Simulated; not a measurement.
Elements on the sites of an ideal hcp lattice, at a guessed lattice constant:

```
CELL_PARAMETERS angstrom
4.23797 2.44679 0.00000
0.00000 4.89358 4.52050
4.23797 -2.44679 4.52050
ATOMIC_POSITIONS crystal
Ti 0.04167 0.62500 0.62500
Ti 0.95833 0.70833 0.04167
Ti 0.95833 0.04167 0.70833
Cr 0.54167 0.45833 0.79167
Cr 0.54167 0.12500 0.12500
Cr 0.45833 0.54167 0.20833
Ta 0.04167 0.29167 0.95833
Ta 0.54167 0.79167 0.45833
Ta 0.45833 0.20833 0.54167
Re 0.04167 0.95833 0.29167
Re 0.95833 0.37500 0.37500
Re 0.45833 0.87500 0.87500
```

Cell and atoms were relaxed without symmetry on coarser meshes and computed once more. Computed with DFT PBEsol, scalar-relativistic, plane waves, PAW.

Plane waves to 420 eV, a k mesh through Γ of 5×5×6 on the computed 12-atom cell and Gaussian smearing (0.10 eV); no spin polarisation.

The relaxation ran on 3×2×2 (shifted) k points with a smearing of 0.1 eV, from sites shaken by 0.02 Å.

Q: What does the relaxation give?

A: A volume of 14.73 Å³/atom and no gap on the mesh. The atoms leave their sites by 0.37 Å (root mean square) and 0.41 Å at most, and the cell stretches by up to 12.5 % at fixed volume, so the lattice hasn't survived.

```
Ti Cr Ta Re
1.0
     4.67560    2.18223   -0.04422
    -0.04112    4.35399    4.33807
     4.62607   -2.17815    4.30076
Ti Cr Ta Re
3 3 3 3
Cartesian
  7.6372 3.2350 5.3604
  0.0350 3.2330 3.2690
  7.6394 1.0743 3.1938
  6.2565 1.0528 5.4116
  3.0537 1.1252 1.0549
  3.0115 3.2677 3.2030
  0.0165 1.0772 1.1102
  4.6272 3.2752 5.3463
  4.6696 1.1034 3.2048
  1.5508 3.2801 5.3712
  1.5840 1.1265 3.2147
  6.1986 3.2349 7.5552
```

The final mesh leaves forces up to 0.37 eV/Å and stresses up to 1.3 GPa: the relaxation ran on a coarser mesh, so the cell's shape, its bonds and its energy belong partly to that mesh.

The k mesh is coarse. Spin-orbit coupling is left out, which matters for the bands of heavy elements. Spin polarisation was left out, and a magnetic state may lie lower.

Cost: 2 runs of about 21 core-minutes in all (earlier runs that led there not counted), on Arm Neoverse V2 (shared hosts).